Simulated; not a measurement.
Computed with DFT PBE, scalar-relativistic, plane waves, PAW. All cells share a 420 eV cutoff and Γ-centred k meshes spaced at most about 0.3 Å⁻¹ (2π included). No spin polarisation in the final relaxations.

These are static total energies at zero pressure.

Two relaxed structures of LiF:

1.

```
Li F
1.0
     3.94285    0.00000    0.00000
     0.00000    3.94285    0.00000
     0.00000    0.00000    3.94285
Li F
3 3
Direct
  0.00000 0.50000 0.00000
  0.00000 0.00000 0.50000
  0.50000 0.00000 0.00000
  0.50000 0.00000 0.50000
  0.50000 0.50000 0.00000
  0.00000 0.50000 0.50000
```

2.

```
Li F
1.0
    -1.84062    1.84062    5.06888
     1.84062   -1.84062    5.06888
     1.84062    1.84062   -5.06888
Li F
2 2
Direct
  0.75000 0.25000 0.50000
  0.25000 0.75000 0.50000
  0.29530 0.29530 0.00000
  0.70470 0.70470 0.00000
```

Question: Which would you expect to be lower, and how large is the difference?

Answer: Cell 2 is lower, by 0.36 eV/atom. Cell 1 has space group Pm-3m (No. 221), 10.2 Å³/atom and a gap of 3.36 eV on its mesh; cell 2 has space group I4/mmm (No. 139), 17.2 Å³/atom and a gap of 6.48 eV. In cell 1, Li is surrounded by 4 F at 1.97 Å; around F lie 4 Li at 1.97 Å. In cell 2, around Li lie 4 F at 1.90 Å; F has 4 Li at 1.90 Å. Both come from invented guesses. A third cell relaxed alike, in Pa-3, lies 24 meV/atom below the lower of the two. The part of the Crystallography Open Database at hand lists LiF in space group No. 225, which no cell shown has.

No dispersion correction is applied, so the spacing and binding between layers, chains or molecules are poorly described (I4/mmm), and this can change margins and order among such cells. Kohn–Sham gaps at this level usually fall short of measured ones. Cells relaxed within their symmetry can be saddle points.

Run times: 3 of the runs behind this (PBE cell relaxation; inputs of 4 to 16 atoms) needed 2.1 to 19 s of wall time each, on one thread of various Arm Neoverse and Intel Xeon processors. Launch command of the longest: `dft run input.yaml --threads 1 --pin off --max-ram 2560MiB --backend cpu --events-out ev --progress --plain --runs-dir out`. The hosts were shared, so the times are rough. The program was a development build.
